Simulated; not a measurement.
Theory: DFT PBE, scalar-relativistic, plane waves, PAW. All cells share a 420 eV cutoff and Γ-centred k meshes spaced about 0.3 Å⁻¹ or finer (0.25 for metals, 2π included). No spin polarisation in the final relaxations.

Each of these unrelaxed guesses is relaxed in cell and atoms within its symmetry. A guess keeps its type if space group and coordination stay and the shape of the cell changes little (axis ratios within about 15 %, angles within 6°); the volume may change.

1. Sn3F2

Space group P-3m1 (No. 164). a = 4.000 Å, b = 4.000 Å, c = 7.400 Å, α = 90.00°, β = 90.00°, γ = 120.00°
```json
{"atom": "Sn", "site": "1a", "symmetry": "-3m.", "x": "0.0000", "y": "0.0000", "z": "0.0000"}
{"atom": "Sn", "site": "2d", "symmetry": "3m.", "x": "0.3333", "y": "0.6667", "z": "0.6300"}
{"atom": "F", "site": "2d", "symmetry": "3m.", "x": "0.6667", "y": "0.3333", "z": "0.8700"}
```

2. Sn3F2

Space group C2/m (No. 12). a = 6.367 Å, b = 3.678 Å, c = 9.122 Å, α = 90.00°, β = 90.17°, γ = 90.00°
| atom | site | symmetry | x | y | z |
| --- | --- | --- | --- | --- | --- |
| Sn | 2c | 2/m | 0.0000 | 0.0000 | 0.5000 |
| Sn | 4i | m | 0.6682 | 0.0000 | 0.8237 |
| F | 4i | m | 0.6668 | 0.0000 | 0.3104 |

3. SnGeSe3

Space group R-3:H (No. 148). a = 6.535 Å, b = 6.535 Å, c = 17.710 Å, α = 90.00°, β = 90.00°, γ = 120.00°
```
atom  site  symmetry       x       y       z
  Sn    6c        3. 0.6667  0.3333  0.1859
  Ge    6c        3. 0.3333  0.6667  0.0115
  Se   18f         1  0.3618  0.0294  0.0844
```

4. CdO3

Space group P2_1/m (No. 11). a = 4.200 Å, b = 3.300 Å, c = 7.200 Å, α = 90.00°, β = 97.50°, γ = 90.00°
```
atom  site  symmetry       x       y       z
  Cd    2e         m  0.2850  0.2500  0.6560
   O    2e         m  0.5000  0.7500  0.8260
   O    2e         m  0.1500  0.7500  0.8310
   O    2e         m  0.7620  0.2500  0.5540
```

**Question.** Which guesses survive the relaxation?

**Answer.** Guess 3 keeps its type.

```csv
guess,kept,start group,end group,V start (Å³/atom),V end,"b/a and c/a, end over start",nearest neighbours start,nearest neighbours end
1,no,P-3m1,P-3m1,20.5,27.9,"1.00, 1.77","F 3, Sn 6","F 3, Sn 6/9"
2,no,C2/m,C2/m,21.4,21.6,"0.98, 1.42","F 6, Sn 3/6","F 3, Sn 2"
3,yes,R-3,R-3,21.8,26.5,"1.00, 1.02","Ge 6, Se 4, Sn 6","Ge 6, Se 4, Sn 6"
4,no,P2_1/m,P2_1/m,12.4,15.5,"1.13, 1.03","Cd 8, O 1/4","Cd 4, O 1/4"
```

Neighbours count within 15 % of an atom's shortest distance; end groups are read at 0.02 Å (0.05 Å in metals).

Weakly bound directions are ill-defined at this level, which has no dispersion term (Sn3F2 P-3m1, CdO3 P2_1/m). With atoms moved at random, Sn3F2 C2/m (by 55 meV/atom) fell into a lower structure. Without a clear test, and held by symmetry: Sn3F2 P-3m1, SnGeSe3 R-3 and CdO3 P2_1/m.

In counts of neighbours, a slash parts the counts of unlike sites.

Timing: 8 of the runs behind this (inputs of 5 to 10 atoms; 2 unconverged or failed) lasted 37 s to 7.7 min of wall time each (median 98 s), on one thread of Intel Xeon Platinum 8259CL (Skylake/Cascade Lake). Launch command: `dft run input.yaml --threads 1 --pin off --max-ram 2560MiB --backend cpu --events-out ev --progress --plain --runs-dir out`. The hosts were shared, and the program was a development build.
